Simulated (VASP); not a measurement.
Input of a VASP 6.6.1 run:

File INCAR:

```
SYSTEM = SiC
  PREC = Accurate
  ENCUT = 520
  EDIFF = 1E-6
  ISMEAR = 0
  SIGMA = 0.02
  LREAL = .False.
  LASPH = .True.
  NELM = 100
  ALGO = Normal
  ISIF = 2
  LWAVE = .False.
  LCHARG = .True.
  GGA = CA
  LELF = .True.
  LVHAR = .True.
  LVACPOTAV = .True.
```

KPOINTS

```
Automatic mesh
0
Gamma
  8 6 1
  0 0 0
```

File POSCAR:

```
SiC
1.0
    3.0829860000      0.0000000000      0.0000000000
    0.0000000000      4.3600000000      0.0000000000
    0.0000000000      0.0000000000     26.3319420000
Si C
9 9
Direct
    0.0000000000      0.0442490000      0.2737970000
    0.5000000000      0.4943440000      0.3211610000
    0.0000000000      0.9973750000      0.3826220000
    0.5000000000      0.4946030000      0.4409360000
    0.0000000000      0.9959240000      0.5000000000
    0.5000000000      0.4946030000      0.5590640000
    0.0000000000      0.9973750000      0.6173780000
    0.5000000000      0.4943440000      0.6788390000
    0.0000000000      0.0442490000      0.7262030000
    0.5000000000      0.2403830000      0.2643340000
    0.0000000000      0.7394570000      0.3227320000
    0.5000000000      0.2481690000      0.3819730000
    0.0000000000      0.7453230000      0.4411100000
    0.5000000000      0.2462720000      0.5000000000
    0.0000000000      0.7453230000      0.5588900000
    0.5000000000      0.2481690000      0.6180270000
    0.0000000000      0.7394570000      0.6772680000
    0.5000000000      0.2403830000      0.7356660000
```

Potentials or basis: VASP PAW LDA potentials, release 64 (Si, C).

Command:

```console
$ cat potpaw_LDA.64/Si/POTCAR potpaw_LDA.64/C/POTCAR > POTCAR
$ mpirun -np 1 vasp_std > vasp.out
```

Question: Estimate the band gap on the k mesh.

Answer: 0.20 eV, indirect (least direct gap 0.49 eV).

Question: Estimate the largest force.

Answer: 0.463 eV/Å.

Forces in eV/Å, atoms in the order of the input:
```
Si   0.000  0.081  0.130
Si   0.000  0.021  0.000
Si   0.000 -0.007  0.017
Si   0.000  0.007  0.002
Si   0.000  0.002  0.000
Si   0.000  0.007 -0.002
Si   0.000 -0.007 -0.017
Si   0.000  0.021  0.000
Si   0.000  0.081 -0.130
C    0.000 -0.136  0.443
C    0.000  0.046  0.032
C    0.000 -0.012 -0.008
C    0.000  0.001 -0.001
C    0.000 -0.002  0.000
C    0.000  0.001  0.001
C    0.000 -0.012  0.008
C    0.000  0.046 -0.032
C    0.000 -0.136 -0.443
```

Run time: the VASP run behind this took 3.3 min (wall time) on one MPI rank of Intel Xeon 6975P-C (Granite Rapids). The host was shared, so the time is rough.
